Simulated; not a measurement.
Computed with DFT PBE, scalar-relativistic, plane waves, PAW. All cells share a 420 eV cutoff and Γ-centred k meshes spaced about 0.3 Å⁻¹ or finer (0.25 for metals, 2π included). No spin polarisation.

A search over trial structures of GaIr5 gave this relaxed cell.

Space group P4/mmm (No. 123). a = 2.763 Å, b = 2.763 Å, c = 11.366 Å, α = 90.00°, β = 90.00°, γ = 90.00°
```json
{"atom": "Ga", "site": "1c", "symmetry": "4/mmm", "x": "0.5000", "y": "0.5000", "z": "0.0000"}
{"atom": "Ir", "site": "2h", "symmetry": "4mm", "x": "0.5000", "y": "0.5000", "z": "0.3316"}
{"atom": "Ir", "site": "2g", "symmetry": "4mm", "x": "0.0000", "y": "0.0000", "z": "0.1625"}
{"atom": "Ir", "site": "1b", "symmetry": "4/mmm", "x": "0.0000", "y": "0.0000", "z": "0.5000"}
```

**Question.** Is it a true minimum?

**Answer.** As far as tested, yes. The phonons on a 4×4×1 q mesh of the computed 6-atom cell show no imaginary mode. (Phonon run: 12×12×4 k mesh, Gaussian smearing of 0.10 eV.) After random moves of the atoms it relaxes back. The optical modes at Γ run from 62 to 208 cm⁻¹, and the highest mode on the mesh lies at 232 cm⁻¹. Ga has 8 Ir at 2.69 Å and 4 Ga at 2.76 Å; Ir on a site of symmetry 4mm has 12 Ir at 2.74–2.76 Å; Ir on a second site of symmetry 4mm has 4 Ga at 2.69 Å and 8 Ir at 2.74–2.76 Å; Ir on a site of symmetry 4/mmm has 12 Ir at 2.74–2.76 Å.

These runs have no spin–orbit coupling, which can matter for Ir. Phonons of metals hang on the k mesh and the smearing.

Wall times, where recorded: PBE cell relaxation (6 atoms), 33 s on one thread; PBE phonon run, 13 min on 3 threads. They ran on AMD EPYC 9R45 (Zen 5). Launch command of the longer: `dft run input.yaml --threads 3 --pin off --max-ram 7680MiB --backend cpu --events-out ev --progress --plain --runs-dir out`. This isn't a like-for-like benchmark. The hosts were shared, and the program was a development build.
